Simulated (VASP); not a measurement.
# SiCH₆: convergence, nudged elastic band

SiCH₆, molecule in box, 8 atoms in the cell. PBE, nudged elastic band; PAW potentials C, Si, H (PBE set). VASP 6.6.1.

Wanted: barrier within 0.02 eV.

Path: methyl rotation in CH3SiH3; Moving images: 3.

The series start from Cutoff ENCUT (eV): 400; SCF threshold EDIFF (eV): 1e-5; PREC: Normal; LREAL: no. Each series keeps the choices made before it, and each single choice may use up half of a tolerance. Times cover all steps of a run.

## Cutoff ENCUT (eV)

| Cutoff ENCUT (eV) | Barrier (eV) | Time (s) |
|---|---|---|
| 350 | 0.061 | 86 |
| 400 | 0.061 | 100 |
| 450 | 0.061 | 116 |
| 500 | 0.061 | 129 |
| 550 | 0.061 | 146 |
| 600 (reference) | 0.061 | 161 |

Chosen: 350, the loosest value from which every tighter one stays within half of the tolerance.

## SCF threshold EDIFF (eV)

| SCF threshold EDIFF (eV) | Barrier (eV) | Time (s) |
|---|---|---|
| 0.001 | 0.060 | 54 |
| 0.0001 | 0.061 | 64 |
| 1e-5 | 0.061 | 86 |
| 1e-6 (reference) | 0.061 | 137 |

Chosen: 0.001.

## PREC

| PREC | Barrier (eV) | Time (s) |
|---|---|---|
| Normal | 0.060 | 54 |
| Accurate | 0.060 | 104 |

Chosen: Normal; no other choice that stays within half of the tolerance saves 30 % of the time.

## LREAL

| LREAL | Barrier (eV) | Time (s) |
|---|---|---|
| no | 0.060 | 54 |
| Auto | 0.060 | 54 |

Chosen: no.

## All choices together

| Input | Barrier (eV) | Time (s) |
|---|---|---|
| chosen settings | 0.060 | 54 |
| reference settings throughout | 0.061 | 224 |

The tolerance is met.

## The input

INCAR.step1:
```
SYSTEM = SiH6C
PREC     = Normal         ! precision mode
ENCUT    = 350            ! plane-wave cutoff, eV
EDIFF    = 0.001          ! SCF threshold, eV
ISMEAR   = 0              ! smearing method
SIGMA    = 0.01           ! smearing width, eV
ISYM     = 0            
LREAL    = .False.        ! projectors in reciprocal space
LASPH    = .True.         ! aspherical terms in the spheres
NELM     = 100            ! most SCF steps
ALGO     = Normal         ! electronic algorithm
LWAVE    = .False.        ! write WAVECAR
LCHARG   = .False.        ! write CHGCAR
IBRION   = 2              ! ionic algorithm
NSW      = 100            ! ionic steps
ISIF     = 2              ! what is computed and relaxed
EDIFFG   = -0.02          ! ionic threshold
POTIM    = 0.5            ! step
```

INCAR.step3, as INCAR.step1 but for:
```
- IBRION = 2
- NSW = 100
- ISIF = 2
- EDIFFG = -0.02
- POTIM = 0.5
+ IBRION = 1
+ POTIM = 0.3
+ NSW = 200
+ EDIFFG = -0.05
+ SPRING = -5
+ IMAGES = 3
```

KPOINTS:
```
k-points
0
Gamma
  1 1 1
```

00/POSCAR:
```
SiH6C
1.0
    9.0000000000      0.0000000000      0.0000000000
    0.0000000000      9.5000000000      0.0000000000
    0.0000000000      0.0000000000     10.0000000000
C Si H
1 1 6
Direct
    0.4999995949      0.5000042524      0.3992773199
    0.5000000040      0.4999882931      0.5871537092
    0.5000000976      0.3916544602      0.3600496052
    0.4009477553      0.5541705306      0.3600593856
    0.5990521893      0.5541703888      0.3600593411
    0.5000001979      0.6472023851      0.6401027569
    0.3654398173      0.4264048156      0.6400948587
    0.6345603436      0.4264048742      0.6400948234
```

01/POSCAR:
```
SiH6C
1.0
    9.0000000000      0.0000000000      0.0000000000
    0.0000000000      9.5000000000      0.0000000000
    0.0000000000      0.0000000000     10.0000000000
C Si H
1 1 6
Direct
    0.4999997944      0.5000022149      0.3968004781
    0.5000023864      0.4999945046      0.5813630795
    0.5000577906      0.3917340858      0.3590495640
    0.4009963268      0.5540844191      0.3590544281
    0.5989458379      0.5541791670      0.3590542786
    0.4247076361      0.6237451448      0.6438595203
    0.4245268524      0.3763564842      0.6438558002
    0.6507633754      0.4999039797      0.6438546512
```

02/POSCAR:
```
SiH6C
1.0
    9.0000000000      0.0000000000      0.0000000000
    0.0000000000      9.5000000000      0.0000000000
    0.0000000000      0.0000000000     10.0000000000
C Si H
1 1 6
Direct
    0.5000000000      0.5000000000      0.3994374500
    0.5000000000      0.5000000000      0.5874543500
    0.5000000000      0.3926566316      0.3602477500
    0.4018733333      0.5536716842      0.3602477500
    0.5981266667      0.5536716842      0.3602477500
    0.3661284459      0.5732228421      0.6397522500
    0.4999999993      0.3535543146      0.6397522500
    0.6338715548      0.5732228433      0.6397522500
```

03/POSCAR:
```
SiH6C
1.0
    9.0000000000      0.0000000000      0.0000000000
    0.0000000000      9.5000000000      0.0000000000
    0.0000000000      0.0000000000     10.0000000000
C Si H
1 1 6
Direct
    0.4999997994      0.5000022189      0.3968004806
    0.4999976317      0.4999945429      0.5813630793
    0.4999423083      0.3917340884      0.3590495676
    0.4010541322      0.5541792407      0.3590542997
    0.5990036434      0.5540843474      0.3590544067
    0.3492367006      0.4999039536      0.6438546796
    0.5754732386      0.3763565069      0.6438557909
    0.5752925457      0.6237451012      0.6438594957
```

04/POSCAR:
```
SiH6C
1.0
    9.0000000000      0.0000000000      0.0000000000
    0.0000000000      9.5000000000      0.0000000000
    0.0000000000      0.0000000000     10.0000000000
C Si H
1 1 6
Direct
    0.4999995949      0.5000042524      0.3992773199
    0.5000000044      0.4999882937      0.5871537092
    0.5000000976      0.3916544602      0.3600496052
    0.4009477553      0.5541705306      0.3600593856
    0.5990521893      0.5541703888      0.3600593410
    0.3654398180      0.4264048154      0.6400948589
    0.6345603431      0.4264048733      0.6400948234
    0.5000001974      0.6472023855      0.6401027567
```

POSCAR.step1:
```
SiH6C
1.0
    9.0000000000      0.0000000000      0.0000000000
    0.0000000000      9.5000000000      0.0000000000
    0.0000000000      0.0000000000     10.0000000000
C Si H
1 1 6
Direct
    0.5000000000      0.5000000000      0.3994374500
    0.5000000000      0.5000000000      0.5874543500
    0.5000000000      0.3926566316      0.3602477500
    0.4018733333      0.5536716842      0.3602477500
    0.5981266667      0.5536716842      0.3602477500
    0.5000000000      0.6464456842      0.6397522500
    0.3661284444      0.4267771579      0.6397522500
    0.6338715556      0.4267771579      0.6397522500
```

POSCAR.step2:
```
SiH6C
1.0
    9.0000000000      0.0000000000      0.0000000000
    0.0000000000      9.5000000000      0.0000000000
    0.0000000000      0.0000000000     10.0000000000
C Si H
1 1 6
Direct
    0.5000000000      0.5000000000      0.3994374500
    0.5000000000      0.5000000000      0.5874543500
    0.5000000000      0.3926566316      0.3602477500
    0.4018733333      0.5536716842      0.3602477500
    0.5981266667      0.5536716842      0.3602477500
    0.3661284459      0.4267771579      0.6397522500
    0.6338715548      0.4267771567      0.6397522500
    0.4999999993      0.6464456854      0.6397522500
```

Commands (each step's output is kept before the next begins):
```
cat potpaw_PBE.64/C/POTCAR potpaw_PBE.64/Si/POTCAR potpaw_PBE.64/H/POTCAR > POTCAR
cp INCAR.step1 INCAR
cp POSCAR.step1 POSCAR
mpirun -np 2 vasp_gam > vasp.out
cp POSCAR.step2 POSCAR
mpirun -np 2 vasp_gam > vasp.out
# 00 and 04 hold the relaxed ends, the second shifted as a whole so that the mean position stays; the images between are interpolated (pair-distance (IDPP), through a guessed midpoint)
cp INCAR.step3 INCAR
mpirun -np 3 vasp_gam > vasp.out
```

The chosen input took VASP 6.6.1 54 s on 3 cores (Intel Xeon Platinum 8259CL @ 2.50GHz (Skylake/Cascade Lake)), a shared host.
